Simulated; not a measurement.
## How far is PAW off for FeS?

```
Fe S
1.0
     0.00000    2.47179    2.47179
     2.47179    0.00000    2.47179
     2.47179    2.47179    0.00000
Fe S
1 1
Direct
  0.00000 0.00000 0.00000
  0.25000 0.25000 0.25000
```

Atom numbers follow the list: Fe1, S2.

The conventional cell has a = 4.944 Å, b = 4.944 Å, c = 4.944 Å, α = 90.00°, β = 90.00°, γ = 90.00°. Fe (atom 1) is surrounded by 4 S at 2.14 Å. Around S (atom 2) lie 4 Fe at 2.14 Å.

The structure comes from a relaxation in the same program, started in the zincblende type, and has space group F-43m. Whether it is a known phase or the ground state wasn't checked.

Levels of theory: DFT, LDA, PAW with the program's default frozen-core files, scalar-relativistic; DFT, LDA, all-electron LAPW, scalar-relativistic.

For PAW: a Γ-centred 14×14×14 k mesh, Fermi–Dirac smearing of 0.08 eV, cutoff 420 eV, spin-polarised from start moments Fe1 3 μB (the moments died away, and the run ended non-magnetic); the PAW files were made with PBE, and the program remakes their frozen cores for this functional. LAPW targets a basis error of 1 meV/atom. The runs share mesh, smearing and spin set-up. Plane-wave (PAW) pressures include the program's estimate of the Pulay term.

Stress and pressure are positive in compression.

Levels count from the Fermi level.

| quantity | PAW | LAPW |
| --- | --- | --- |
| pressure (GPa) | -10.29 | -10.25 |
| highest filled level at X (eV) | -0.369 | -0.369 |
| lowest empty level at X (eV) | 4.932 | 4.930 |
| highest filled level at W (eV) | -0.231 | -0.231 |
| lowest empty level at W (eV) | 0.620 | 0.619 |
| highest filled level at K (eV) | -0.877 | -0.877 |
| lowest empty level at K (eV) | 0.050 | 0.050 |

Of two timed runs behind this (inputs of 2 atoms), the shorter took 18 s of wall time and the longer 99 s, on one thread of Intel Xeon Platinum 8259CL (Skylake/Cascade Lake). Launch command: `dft run input.yaml --threads 1 --pin off --max-ram 3072MiB --backend cpu --events-out ev --progress --plain --runs-dir out`. The hosts were shared, so the times are rough. The program was a development build.
